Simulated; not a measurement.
## A sheet of PbSO under strain

A free-standing layer, 3 atoms in a cell of 3.612 × 3.612 Å at 120° (1T type), 2.59 Å between its outer nuclei, built from a prototype, its stability not tested in these runs. The program: PBE+D3(BJ), PAW, 420 eV, 12×12×1 mesh. It is strained by x per cent equally along both axes, atoms relaxed; y is the tensile stress along x per length. The small cell can't ripple, as a free sheet would under compression.

```tsv
x (%)	y (N/m)
-4.0	-4.10
-2.0	-1.88
0.0	0.00
2.0	1.49
4.0	2.66
7.0	?
```

**Question.** Fit y = c1 x + c2 x² to the other rows, give the stiffness, and predict the missing row.

**Answer.** Least squares on the rows shown. y = 0.8445 x − 0.04522 x². The stiffness C11 + C12 is 100 c1 = 84 N/m. At x = 7.0 the fit asked for gives 3.70 N/m. The run gave 3.87 N/m, so the fit is 0.17 N/m too low, 2.1 % of the span of the series, against an rms of 0.01 N/m on the fitted rows. The row lies outside the fitted range. With a term in x³ added, a fit to the same known rows predicts 3.75 N/m, which recovers part of the miss; the known rows don't hold the rest.

Spin–orbit coupling is left out, which can shift energies with elements as heavy as these.

Wall time of the runs with 3 atoms in the input, where recorded: PBE+D3(BJ) cell relaxation, 64 s; PBE+D3(BJ) relaxation (5 runs), 66 to 84 s each. They ran on one thread (processor not recorded). The times give a sense of scale, and aren't a controlled comparison. The program was a development build.
